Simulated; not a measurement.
Molecular dynamics on a 2×2×1 supercell (16 atoms) of GaSb (wurtzite), relaxed with r2SCAN. Forces come from PBEsol: Langevin thermostat and barostat (NPT), 2200 K, steps of 3 fs. Classical nuclei, no spin polarisation; a few dozen steps show the first response, not equilibrium. The structure comes from a prototype and may be hypothetical.

```yaml
crystal:
  lattice:
    - [8.6472775841, 1.0e-10, 0.0]
    - [-4.3236387921, 7.4887620614, 0.0]
    - [0.0, 0.0, 7.1199593354]
  atoms:
    - { symbol: Ga, position: [0.1666666667, 0.3333333333, 0.0004501404] }
    - { symbol: Ga, position: [0.3333333333, 0.1666666667, 0.5004501404] }
    - { symbol: Sb, position: [0.1666666667, 0.3333333333, 0.3745498596] }
    - { symbol: Sb, position: [0.3333333333, 0.1666666667, 0.8745498596] }
    - { symbol: Ga, position: [0.1666666667, 0.8333333333, 0.0004501404] }
    - { symbol: Ga, position: [0.3333333333, 0.6666666667, 0.5004501404] }
    - { symbol: Sb, position: [0.1666666667, 0.8333333333, 0.3745498596] }
    - { symbol: Sb, position: [0.3333333333, 0.6666666667, 0.8745498596] }
    - { symbol: Ga, position: [0.6666666667, 0.3333333333, 0.0004501404] }
    - { symbol: Ga, position: [0.8333333333, 0.1666666667, 0.5004501404] }
    - { symbol: Sb, position: [0.6666666667, 0.3333333333, 0.3745498596] }
    - { symbol: Sb, position: [0.8333333333, 0.1666666667, 0.8745498596] }
    - { symbol: Ga, position: [0.6666666667, 0.8333333333, 0.0004501404] }
    - { symbol: Ga, position: [0.8333333333, 0.6666666667, 0.5004501404] }
    - { symbol: Sb, position: [0.6666666667, 0.8333333333, 0.3745498596] }
    - { symbol: Sb, position: [0.8333333333, 0.6666666667, 0.8745498596] }
kpoints:
  mp_grid: { grid: [3, 3, 2] }
hamiltonian:
  xc: pbesol
scf:
  occupations: { method: fermi_dirac, width: 0.19 }
md:
  ensemble: npt_langevin
  temperature: 2200
  timestep: 3.0
  n_steps: 40
  initial_velocities: maxwell_boltzmann
  seed: 1117
```

Command: `dft run input.yaml --threads 4 --pin off --max-ram 3686MiB --backend cpu --events-out ev --progress --plain --runs-dir out`. It ended after 7.7 min on 4 threads of Arm Neoverse N1, with other jobs on the host; peak host memory 2.2 GiB.

```tsv
step	t (fs)	T (K)	free energy F from step 0 (meV/atom)	kinetic energy (meV/atom)	pressure (GPa)	volume (Å³/atom)	largest force (eV/Å)
0	0	2062	0.0	266.6	0.58	28.82	0.00
1	3	1971	1.9	254.8	0.57	28.81	0.35
2	6	1999	7.2	258.4	0.69	28.79	0.65
3	9	1931	15.4	249.6	0.81	28.75	0.93
4	12	1932	26.6	249.7	1.01	28.70	1.25
5	15	1909	40.0	246.8	1.21	28.66	1.53
6	18	1968	54.5	254.3	1.46	28.61	1.78
7	21	1780	70.6	230.1	1.60	28.57	2.01
8	24	1701	88.0	219.8	1.80	28.53	2.25
9	27	1754	105.4	226.8	2.04	28.50	2.47
10	30	1733	121.0	224.0	2.20	28.47	2.60
```

The temperature starts at 2062 K, is lowest at step 8 (1701 K, 24 fs) and ends at 1733 K. The thermostat hasn't had time to restore it. The job's limit cut the run after 10 of 40 steps.

Positions (Å) and forces (eV/Å) at step 10:
```
cell (Å): 8.613 0.000 0.000; -4.306 7.459 0.000; 0.000 0.000 7.092
Ga  -0.030   2.374   0.102    -0.867   0.577   0.076
Ga   2.233   1.126   3.485    -0.186   0.955   1.234
Sb   0.141   2.415   2.714     0.352   0.813  -0.557
Sb   2.000   1.331   6.128     0.809  -0.618  -0.297
Ga  -2.096   6.373   0.081    -0.675  -0.281  -0.438
Ga  -0.226   4.913   3.453     2.282  -0.038   1.252
Sb  -2.089   6.300   2.676    -1.772  -1.399  -0.473
Sb  -0.077   4.936   6.504     0.356  -0.127  -1.550
Ga   4.213   2.418  -0.110     0.203  -0.355   0.686
Ga   6.532   1.523   3.323    -0.874  -1.369   0.770
Sb   4.213   2.454   2.649     0.667   0.864  -0.857
Sb   6.431   1.330   6.050     0.011  -0.678   0.090
Ga   2.190   6.181  -0.155     0.137   0.408   0.485
Ga   4.354   4.876   3.750    -0.351   0.752  -2.262
Sb   2.237   6.359   2.645    -0.290  -0.629   0.049
Sb   4.375   4.833   6.179     0.199   1.126   1.793
```
